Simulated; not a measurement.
# Si5P2 (P-3m1) at 2 levels of theory

One geometry, relaxed with PBE; plane waves with PAW potentials, scalar-relativistic. No spin polarisation. Gaps are the least over mesh and band path; pressure is positive in compression.

Space group P-3m1 (No. 164). a = 3.686 Å, b = 3.686 Å, c = 26.481 Å, α = 90.00°, β = 90.00°, γ = 120.00°
```tsv
atom	site	symmetry	x	y	z
Si	2d	3m.	0.6667	0.3333	0.8948
Si	2d	3m.	0.3333	0.6667	0.0164
Si	2d	3m.	0.6667	0.3333	0.3338
Si	2c	3m.	0.0000	0.0000	0.4554
Si	2d	3m.	0.6667	0.3333	0.4226
P	2c	3m.	0.0000	0.0000	0.8586
P	2d	3m.	0.3333	0.6667	0.2975
```

| level | cutoff (eV) | k mesh | gap (eV) | pressure (GPa) |
| --- | --- | --- | --- | --- |
| PBE | 420 | 12×12×1 | 0.65 | 0.0 |

Q: What comes out on the same cell with r2SCAN?

A:
```json
{"level": "r2SCAN", "cutoff (eV)": "500", "k mesh": "12×12×1", "gap (eV)": "0.89", "pressure (GPa)": "-1.4"}
```

The cell holds layers, chains or molecules and no dispersion correction was added, so their binding is poorly described.

It was reached by relaxing an invented guess, and it needn't be the stable form of this composition.

Wall times with 14 atoms in the input, where recorded: PBE cell relaxation (2 runs), 52 to 82 s each; PBE single point, 3.8 min; r2SCAN single point, 6.2 min. They ran on one thread of Intel Xeon at 2.5 GHz (Skylake/Cascade Lake). Each time covers all that its run computed. The hosts were shared, so the times are rough. The program was a development build.
